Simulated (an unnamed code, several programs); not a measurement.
LaScP2, ordered on the rocksalt lattice (I4_1/amd) with 8 atoms a cell, relaxed with r2SCAN in the unnamed code (plane waves, PAW): space group I4_1/amd (No. 141), tetragonal; a = 5.776 Å, c = 11.319 Å in the conventional setting, 23.60 Å³ an atom. Sc has 6 P at 2.67–2.89 Å; P has 3 Sc at 2.67–2.89 Å and 3 La at 2.89–2.99 Å; La has 6 P at 2.89–2.99 Å. The cell was then scaled with its shape and fractional coordinates held, which makes it stiffer than a relaxed compression. Computed, not measured; no magnetism was allowed, and whether the structure is a known phase isn't checked.

```csv
V (Å³/atom),E (meV/atom)
22.186,24.42
23.602,0.00
24.310,5.32
25.018,20.26
```

**Question.** Pass a cubic E = c₀ + c₁u + c₂u² + c₃u³, with u = V − 23.779 Å³, through these points.

**Answer.** c₀ = 0.34, c₁ = +3.866, c₂ = 10.755, c₃ = -0.7279 (meV and Å³).

**Question.** Where is the minimum, and what bulk modulus follows?

**Answer.** dE/du = 0 at u = -0.177, so V₀ = 23.60 Å³. B = V₀ d²E/dV² = 23.60 × (2c₂ + 6c₃u) = 23.60 × 22.282 = 526 meV/Å³, and 1 meV/Å³ is 0.16022 GPa: 84 GPa. A third-order Birch-Murnaghan fit to all five points gives 23.60 Å³ and 84 GPa.

**Question.** Predict the energy and the pressure at the withheld volume, 22.894 Å³.

**Answer.** With u = -0.885: E ≈ 5.85 meV and P = −dE/dV ≈ +2.70 GPa. The run gives 5.82 meV and, from its stress, +2.70 GPa.

Run times: 5 of the runs behind this (r2SCAN single point; inputs of 8 atoms) needed 20 to 24 s of wall time each (median 23 s), on 2 threads of Arm Neoverse V1. Launch command: `dft run input.yaml --threads 2 --pin off --max-ram 3686MiB --backend cpu --events-out ev --progress --plain --runs-dir out`. The hosts were shared, so the times are rough. The unnamed code was a development build.
